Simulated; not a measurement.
Level of theory: DFT PBE, scalar-relativistic, plane waves, PAW. Plane waves to 420 eV, a 12×12×4 mesh through Γ for the 12-atom cell and 0.10 eV Gaussian smearing; no spin polarisation.

Formation energies are uncorrected and count from the elements' standard states at the same level.

Problem. Propose a candidate for a trigonal metal that holds Ti and 2 more elements, with a formation energy near −1.41 eV/atom and a density near 7.25 g/cm³, in a cell of 12 atoms.

Solution. Ti5WN6, space group P-3m1 (No. 164). Ti on a site of symmetry 3m has 6 N at 2.10–2.14 Å, 9 Ti at 2.98–3.00 Å and 3 W at 3.11 Å; Ti on a second site of symmetry 3m is surrounded by 6 N at 2.12–2.13 Å; around W lie 6 N at 2.18 Å, 6 W at 3.00 Å and 6 Ti at 3.11 Å; around N on its first site lie 3 Ti at 2.14 Å and 3 W at 2.18 Å; 3 more sites not described.

```yaml
crystal:
  lattice:
    - [2.99712, 0.00000, 0.00000]
    - [-1.49856, 2.59558, 0.00000]
    - [0.00000, 0.00000, 14.93178]
  atoms:
    - { symbol: Ti, position: [0.66667, 0.33333, 0.67302] }
    - { symbol: Ti, position: [0.33333, 0.66667, 0.32698] }
    - { symbol: Ti, position: [0.66667, 0.33333, 0.16458] }
    - { symbol: Ti, position: [0.00000, 0.00000, 0.00000] }
    - { symbol: Ti, position: [0.33333, 0.66667, 0.83542] }
    - { symbol: W, position: [0.00000, 0.00000, 0.50000] }
    - { symbol: N, position: [0.33333, 0.66667, 0.58852] }
    - { symbol: N, position: [0.66667, 0.33333, 0.41148] }
    - { symbol: N, position: [0.00000, 0.00000, 0.24754] }
    - { symbol: N, position: [0.33333, 0.66667, 0.08199] }
    - { symbol: N, position: [0.66667, 0.33333, 0.91801] }
    - { symbol: N, position: [0.00000, 0.00000, 0.75246] }
```

The volume per atom is 9.68 Å³ and the density is 7.25 g/cm³. The formation energy is −1.41 eV/atom and the gap on the 12×12×4 mesh of the 12-atom cell is 0 eV (a metal).

It was reached by relaxing an invented guess, and it needn't be the stable form of this composition. The answer needn't be unique; the calculation gave this one.

Spin–orbit coupling, which can matter for W, is left out. A later test with randomly moved atoms came back to the same energy, though modes that don't fit the test's cell weren't probed.

Wall-clock times with 12 atoms in the input, where recorded: PBE single point, 15 s; PBE cell relaxation (2 runs), 61 to 64 s each. They ran on 4 threads of Arm Neoverse V1. Launch command: `dft run input.yaml --threads 4 --pin off --max-ram 8192MiB --backend cpu --events-out ev --progress --plain --runs-dir out`. Each time covers all that its run computed. The hosts were shared with other jobs. The program was a development build.
